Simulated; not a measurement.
Structure: a MoTe2 bilayer, stacking AB, at its r2SCAN+rVV10 minimum. The sheet's in-plane cell has a = 3.542 Å, b = 3.542 Å (γ = 120.0°), and its outermost atoms lie 10.72 Å apart along the normal. Around Mo lie 6 Te at 2.72 Å; around Te lie 3 Mo at 2.72 Å.

```
CELL_PARAMETERS angstrom
3.54220 0.00000 0.00000
-1.77110 3.06764 0.00000
0.00000 0.00000 45.53437
ATOMIC_POSITIONS crystal
Mo 0.33333 0.66667 0.22917
Te 0.66667 0.33333 0.26856
Te 0.66667 0.33333 0.18978
Mo 0.66667 0.33333 0.38577
Te 0.00000 0.00000 0.42513
Te 0.00000 0.00000 0.34635
```
Periodic in the plane only; c spans the vacuum.

3 runs of a PAW code on this cell differ in the functional (and in the settings that go with it). Levels are in eV from each run's valence top; v1 is the last filled band, c1 the first empty one.

Run A, mean stress +1.6 N/m (compression positive):

| point | v2 | v1 | c1 | c2 |
| --- | --- | --- | --- | --- |
| Γ | -0.62 | -0.01 | 3.12 | 3.12 |
| M | -0.53 | -0.41 | 1.44 | 1.49 |
| K | -0.06 | 0.00 | 1.11 | 1.15 |

Run B, mean stress -2.6 N/m (compression positive):

| point | v2 | v1 | c1 | c2 |
| --- | --- | --- | --- | --- |
| Γ | -0.70 | -0.03 | 3.59 | 3.59 |
| M | -0.54 | -0.42 | 1.82 | 1.88 |
| K | -0.06 | 0.00 | 1.45 | 1.49 |

Run C, mean stress -2.7 N/m (compression positive):

| point | v2 | v1 | c1 | c2 |
| --- | --- | --- | --- | --- |
| Γ | -0.74 | -0.04 | 4.27 | 4.27 |
| M | -0.55 | -0.42 | 2.49 | 2.55 |
| K | -0.07 | 0.00 | 2.10 | 2.14 |

**Question.** Match the runs to r2SCAN, HSE06, PBE0.

**Answer.** A is r2SCAN, B is HSE06, C is PBE0. In order of the gap: r2SCAN 1.11, HSE06 1.45, PBE0 2.10 eV.

All values are calculated for a non-magnetic cell, which may be hypothetical.

No spin-orbit coupling is included; it can move band edges with weight on the heavy atoms by tenths of an eV.

The program warns that its thresholds are loose for a hybrid's stress.

The meshes of the hybrids are coarse, so their gaps aren't converged to the digits shown.

Run times: 6 timed runs behind this (inputs of 6 atoms) took 26 s to 8.1 min of wall time each (median 2.8 min), on 4 threads of Arm Neoverse V2. Among them: PBE band structure, 26 s; r2SCAN single point, 36 s; r2SCAN+rVV10 relaxation, 4.8 min; PBE0 single point, 8.1 min; HSE06 single point, 8.1 min. Launch command: `dft run input.yaml --threads 4 --pin off --max-ram 5529MiB --backend cpu --events-out ev --progress --plain --runs-dir out`. Each time covers all that its run computed. The hosts were shared, and the program was a development build.
